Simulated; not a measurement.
**Formation energy of EuCd**

```
Eu Cd
1.0
     3.91685    0.00000    0.00000
     0.00000    3.91685    0.00000
     0.00000    0.00000    3.91685
Eu Cd
1 1
Direct
  0.50000 0.50000 0.50000
  0.00000 0.00000 0.00000
```

The cell comes from a relaxation on PAW files under the same functional, begun from a database entry that needn't be the ground state.

Computed with an electronic-structure code; functional r²SCAN, scalar-relativistic. Settings: a Γ-centred 11×11×11 k mesh, Fermi–Dirac smearing of 0.05 eV, spin-polarised from start moments Eu1 7 μB. Methods: LAPW: all electrons, basis error target 0.5 meV/atom; PAW: frozen-core files, cutoff 500 eV.

The elements are taken as Cd hcp, Eu bcc, each relaxed on PAW files under the same functional and computed by the same method as the compound; zero-point and thermal terms are left out.

The open f shell is treated without a Hubbard term, so these are results of the method, and the state needn't be the lowest. Spin–orbit coupling is left out, which matters for the heavy atoms. The PAW files were made under PBE.

**Question.** What is the formation energy by LAPW, and how far do the other methods lie from it?

**Answer.** -0.394 eV/atom; PAW -0.8 meV/atom. The compound is bound against these elements; other compounds of the system weren't compared.

**Question.** Give the LAPW value for one formula unit in kJ/mol.

**Answer.** -0.394 eV/atom × 2 atoms × 96.485 kJ/(mol·eV) = -76.0 kJ/mol, at zero temperature and without zero-point motion.

Of two timed runs behind this (inputs of 2 atoms), the shorter took 1.9 min of wall time and the longer 3.9 min, on one thread of Arm Neoverse N1. Launch command: `dft run input.yaml --threads 1 --pin off --max-ram 3072MiB --backend cpu --events-out ev --progress --plain --runs-dir out`. The hosts were shared, so the times are rough. The program was a development build.
